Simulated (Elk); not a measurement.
A metal with nuclear charge 42.30 (Mo–Tc)

The nuclei carry fractional charges, and the cell as many electrons: an alchemical model of alloying.

Elk 11.2.3 (with local patches), all-electron APW+lo, PBEsol, scalar-relativistic bands, R·Kmax = 7.5, lmax = 8, energies extrapolated to zero smearing, Fermi–Dirac smearing of 0.082 eV, spheres of 2.34 bohr, meshes bcc 18×18×18, fcc 17×17×17, hcp 16×16×9; all structures at 13.60 Å³/atom, hcp at c/a = 1.62. For eight real non-magnetic metals such differences agreed with a second LAPW code within 2 meV/atom on the same meshes, but the meshes themselves leave up to 10 meV/atom. N(EF) comes from the interpolated density of states. The volume was set, not relaxed.

| structure | E − E(bcc, no spin) (meV/atom) | N(EF), interpolated DOS (states/eV/atom) |
| --- | --- | --- |
| bcc | 0.0 | ? |
| fcc | 251.1 | ? |
| hcp | 287.7 | 1.32 |

Q: Fill in "N(EF), interpolated DOS (states/eV/atom)" for the row "bcc".

A: 0.82.

Q: Fill in "N(EF), interpolated DOS (states/eV/atom)" for the row "fcc".

A: 0.98.

Timing: 3 timed runs behind this took 25 to 63 s of wall time each, on one thread of Arm Neoverse N1. Launch command: `OMP_NUM_THREADS=1 elk`. The hosts were shared with other jobs, which can slow a run.
